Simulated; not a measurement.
RbCl (CsCl-type structure)

Computed with an electronic-structure code (plane waves, PAW, 420 eV cutoff): PBE, scalar-relativistic, no spin polarisation, Γ-centred 10×10×10 mesh, 0.05 eV Gaussian smearing; PAW files: the program's generated set soft_2.

```
CELL_PARAMETERS angstrom
4.00134 0.00000 0.00000
0.00000 4.00134 0.00000
0.00000 0.00000 4.00134
ATOMIC_POSITIONS crystal
Rb 0.00000 0.00000 0.00000
Cl 0.50000 0.50000 0.50000
```

The compound is reported in the structure type of the start.

The run above is the reference. The same cell was run again with other input settings; several of them aren't fit for production, so the rows show the settings' effect and aren't properties of the material.

```tsv
keys changed	outcome	ΔE (meV/atom)	P (GPa)	gap on the mesh (eV)	cell moment (μB)	largest force component (eV/Å)	SCF iterations	rough core-seconds	new warnings
none (reference)	converged	0.0	0.0	4.76	–	0.000	–	–	–
scf.eigensolver.kind: "davidson"; basis.precision: "f64"; hamiltonian.xc: "pbe" → "rpbe"	converged	–	1.8	5.09	–	0.000	6	3	–
hamiltonian.dispersion: "d4"; hamiltonian.xc: "pbe" → "rpbe"; kpoints.mp_grid.shift: [0.5, 0.5, 0.5]	converged	–	0.6	5.30	–	0.000	6	2.8	–
hamiltonian.pseudopotentials: {"kind": "nc"}	converged	–	-0.1	4.76	–	0.000	7	2.9	cutoff below recommended
hamiltonian.pseudopotentials: {"kind": "nc", "accuracy": "standard"}; kpoints.mp_grid.shift: [0.5, 0.5, 0.5]	converged	–	-0.1	4.98	–	0.000	7	2.7	cutoff below recommended
scf.initial_density.chi_scale: 0.3	converged	0.0	0.0	4.76	–	0.000	9	5	–
basis.xc_grid: 4	converged	0.0	0.0	4.76	–	0.000	6	4	–
```

These changes also left energy (to 0.1 meV/atom), pressure, gap, moment and forces as in the reference: scf.lower_state_search: "light"; scf.mixing.preconditioner: "resta".

ΔE is the energy with the smearing extrapolated to zero. It is left out where the change alters the Hamiltonian or the spin treatment. The varied runs start from atomic densities (corrected by the program's trained start where that serves), with the default search for lower states unless a row changes it.

Q: What happens with these changes: hamiltonian.xc: "pbe" → "pbesol"?

A: outcome converged, P (GPa) -1.4, gap on the mesh (eV) 4.57, largest force component (eV/Å) 0.000, SCF iterations 6, rough core-seconds 2.9.

Q: What happens with these changes: hamiltonian.pseudopotentials: {"kind": "nc"}; hamiltonian.xc: "pbe" → "r2scan"?

A: outcome converged, P (GPa) -1.0, gap on the mesh (eV) 5.52, largest force component (eV/Å) 0.000, SCF iterations 7, rough core-seconds 9, new warnings cutoff below recommended.

Changing scf.initial_density.chi_scale only steers the path to self-consistency, so the energy stays within 0.5 meV/atom.

Other pseudopotential files need their own cutoff; where it is too low, pressure and moments show the cutoff and not the files.

In «hamiltonian.dispersion: "d4"; hamiltonian.xc: "pbe" → "rpbe"; kpoints.mp_grid.shift: [0.5, 0.5, 0.5]» the pressure rises though a dispersion correction pulls inward, so the other changes outweigh it.

Of the reference: Kohn–Sham gaps of semilocal functionals lie under measured ones, often by a third or more.

Hardware used for the timed runs behind this: 2 threads of Arm Neoverse V1. The hosts were shared with other jobs. The program was a development build.
